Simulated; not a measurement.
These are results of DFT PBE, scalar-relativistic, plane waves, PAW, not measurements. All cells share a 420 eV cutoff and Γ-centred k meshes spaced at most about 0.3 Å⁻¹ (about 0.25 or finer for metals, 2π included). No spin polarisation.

These are static total energies at zero pressure.

Two forms of MoW were relaxed alike.

A.

```yaml
crystal:
  lattice:
    - [5.08809, 0.00000, 0.00000]
    - [0.00000, 5.08809, 0.00000]
    - [0.00000, 0.00000, 5.08809]
  atoms:
    - { symbol: Mo, position: [0.15555, 0.15555, 0.15555] }
    - { symbol: Mo, position: [0.34445, 0.84445, 0.65555] }
    - { symbol: Mo, position: [0.65555, 0.34445, 0.84445] }
    - { symbol: Mo, position: [0.84445, 0.65555, 0.34445] }
    - { symbol: W, position: [0.84516, 0.84516, 0.84516] }
    - { symbol: W, position: [0.65484, 0.15484, 0.34516] }
    - { symbol: W, position: [0.34516, 0.65484, 0.15484] }
    - { symbol: W, position: [0.15484, 0.34516, 0.65484] }
```

B.

```yaml
crystal:
  lattice:
    - [3.17175, 0.00000, 0.00000]
    - [0.00000, 3.17175, 0.00000]
    - [0.00000, 0.00000, 3.17175]
  atoms:
    - { symbol: Mo, position: [0.50000, 0.50000, 0.50000] }
    - { symbol: W, position: [0.00000, 0.00000, 0.00000] }
```

Question: Which would you expect to be lower, and how large is the difference?

Answer: B is lower, by 0.38 eV/atom. A has the FeSi (B20) type, space group P2_13 (No. 198), 16.5 Å³/atom and no gap on its mesh; B has the caesium chloride type, space group Pm-3m (No. 221), 16.0 Å³/atom and no gap. Counting all near atoms (those within 1.25 times the shortest distance at each site; a plus sign parts nearer from farther groups), A has Mo 7+6, W 7+6 and B has Mo 8+6, W 8+6. The denser one is the lower, and pressure would at first widen the difference. Both come from invented guesses. Shaken at random and relaxed again, B came back. Checks on B: no imaginary mode at Γ (other wave vectors untested).

Spin–orbit coupling, which can matter for W, is left out. Cells without such a test can be saddle points.
